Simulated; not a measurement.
## Ba2CaTeO6: relaxation

Input:

```yaml
crystal:
  lattice:
    - [0.06084862, 4.19300708, 4.14637176]
    - [4.20469711, 0.04588934, 4.16133104]
    - [4.22735399, 4.23062324, 0.02323246]
  atoms:
    - { symbol: Ba, position: [0.222472, 0.23831, 0.229224] }
    - { symbol: Ba, position: [0.791842, 0.766316, 0.704176] }
    - { symbol: Ca, position: [0.99342, 0.95936, 0.038759] }
    - { symbol: Te, position: [0.512454, 0.519996, 0.47195] }
    - { symbol: O, position: [0.675002, 0.280276, 0.297224] }
    - { symbol: O, position: [0.27672, 0.692597, 0.293622] }
    - { symbol: O, position: [0.284035, 0.742001, 0.736209] }
    - { symbol: O, position: [0.730476, 0.265301, 0.695515] }
    - { symbol: O, position: [0.248011, 0.228941, 0.739222] }
    - { symbol: O, position: [0.706107, 0.7364, 0.295599] }
kpoints:
  mp_grid: { grid: [4, 4, 4], shift: [0.0, 0.5, 0.0] }
magnetization:
  spin_polarized: false
scf:
  occupations: { method: fermi_dirac }
  lower_state_search: "off"
hamiltonian:
  pseudopotentials: { kind: paw }
  xc: r2scan
basis:
  ecutwfc: 500
  fft_grid_basis: typed
relax:
  max_steps: 60
output:
  forces: true
  stress: true
  eigenvalues: true
  populations: true
  elf: true
  write_potential: true
  volumetric_format: npy
  dos:
    e_range: [-12, 8]
    de: 0.05
    projected: { site_lists: { Ba: [Ba], Ca: [Ca], O: [O], Te: [Te] } }
  bader: false
checkpoint:
  read: saved_state
```

Launch command:

```bash
dft run input.yaml --threads 2 --pin off --max-ram 3584MiB --backend cpu --events-out ev --progress --plain --runs-dir out
```

Origin of the cell: a known structure type with other elements, at an estimated volume, so it need not be a known compound.

The smearing width isn't typed, so it takes its default of 0.1 eV.

The saved state is a converged single point of the same cell.

Steps:

```
step  ΔF (meV/atom)  max force component (eV/Å)  SCF iterations  step was
   1            0.0                      10.003               6  accepted
   2         -322.7                       4.323               7  accepted
   3         -386.3                       0.201               7  accepted
   4         -386.5                       0.168               6  accepted
   5         -386.8                       0.004               5  accepted
   6         -386.8                       0.004               3  accepted
```

Step 1, with forces in eV/Å:

```xyz
10
Lattice="0.061 4.193 4.146 4.205 0.046 4.161 4.227 4.231 0.023" Properties=species:S:1:pos:R:3:forces:R:3 pbc="T T T" step=1
Ba    1.985    1.914    1.919    0.320    0.921    1.082
Ba    6.247    6.334    6.489    0.822   -0.105   -1.850
Ca    4.258    4.373    8.112   -0.132   -1.483    2.533
Te    4.213    4.169    4.300    4.171    4.639  -10.003
O     2.476    4.101    3.972   -6.083    0.346    1.017
O     4.170    2.434    4.036    1.287   -5.732    0.408
O     6.249    4.340    4.283   -1.816   -0.705   -1.217
O     4.100    6.018    4.149    0.274    2.252   -0.131
O     4.103    4.178    1.998    1.705    0.414    1.789
O     4.389    4.245    5.999   -0.548   -0.547    6.374
```

Step 2, with forces in eV/Å:

```xyz
10
Lattice="0.061 4.193 4.146 4.205 0.046 4.161 4.227 4.231 0.023" Properties=species:S:1:pos:R:3:forces:R:3 pbc="T T T" step=2
Ba    2.021    2.009    2.027    0.251    0.462    0.180
Ba    6.323    6.318    6.310    0.027    0.005   -0.594
Ca    4.226    4.281    8.217    0.065   -0.634    0.595
Te    4.196    4.208    4.186    1.945    0.904   -4.323
O     2.339    4.121    4.062   -1.516    0.109    0.475
O     4.240    2.357    4.058    0.333   -1.736    0.325
O     6.178    4.293    4.175   -0.933   -0.069   -0.474
O     4.104    6.095    4.116    0.153    0.898    0.010
O     4.234    4.207    2.093    0.284    0.230    2.110
O     4.329    4.216    6.014   -0.607   -0.168    1.696
```

Step 3, with forces in eV/Å:

```xyz
10
Lattice="0.061 4.193 4.146 4.205 0.046 4.161 4.227 4.231 0.023" Properties=species:S:1:pos:R:3:forces:R:3 pbc="T T T" step=3
Ba    2.094    2.088    2.033   -0.026    0.012   -0.048
Ba    6.336    6.330    6.192    0.037   -0.009    0.040
Ca    4.233    4.213    8.255    0.033    0.007   -0.020
Te    4.217    4.209    4.111    0.031    0.045   -0.003
O     2.299    4.134    4.102   -0.167    0.003    0.007
O     4.282    2.289    4.108   -0.011   -0.141   -0.017
O     6.139    4.287    4.122    0.083   -0.009   -0.016
O     4.151    6.132    4.113    0.026    0.102    0.016
O     4.222    4.218    2.202    0.012   -0.025   -0.160
O     4.217    4.205    6.019   -0.018    0.015    0.201
```

Step 4, with forces in eV/Å:

```xyz
10
Lattice="0.061 4.193 4.146 4.205 0.046 4.161 4.227 4.231 0.023" Properties=species:S:1:pos:R:3:forces:R:3 pbc="T T T" step=4
Ba    2.092    2.091    2.026    0.000    0.001   -0.005
Ba    6.342    6.330    6.197    0.000   -0.001    0.004
Ca    4.236    4.214    8.254    0.001   -0.001   -0.002
Te    4.217    4.210    4.111   -0.001   -0.002   -0.001
O     2.288    4.182    4.099    0.154    0.008    0.001
O     4.234    2.280    4.110   -0.003    0.154    0.002
O     6.146    4.239    4.124   -0.154   -0.007    0.000
O     4.200    6.140    4.112    0.004   -0.153    0.000
O     4.225    4.211    2.193    0.000    0.001    0.168
O     4.210    4.209    6.030   -0.001    0.000   -0.166
```

Step 6, with forces in eV/Å:

```xyz
10
Lattice="0.061 4.193 4.146 4.205 0.046 4.161 4.227 4.231 0.023" Properties=species:S:1:pos:R:3:forces:R:3 pbc="T T T" step=6
Ba    2.093    2.090    2.025   -0.003    0.003    0.000
Ba    6.342    6.330    6.198    0.001   -0.003    0.003
Ca    4.236    4.214    8.254   -0.001   -0.001   -0.001
Te    4.217    4.210    4.112    0.000   -0.002   -0.003
O     2.292    4.197    4.098    0.000    0.001    0.003
O     4.220    2.285    4.110   -0.002   -0.002   -0.001
O     6.141    4.223    4.125    0.003   -0.001   -0.001
O     4.214    6.135    4.113    0.002    0.003    0.002
O     4.226    4.211    2.197    0.002    0.000    0.001
O     4.208    4.209    6.026   -0.002    0.001   -0.004
```

```yaml
Free_energy_lowered_by: 386.8 meV/atom
Final_pressure: 2.97 GPa
Relaxation_steps_listed: 6
```

Caveats: no spin-orbit coupling, though heavy elements are present; the SCF threshold is looser than advised for a stress; the given cell is far from equilibrium, with atoms too close or a volume far off.

It ran for 4.1 min on 2 threads of Arm Neoverse V1, on a shared host, peak memory 0.95 GiB, from a saved density.
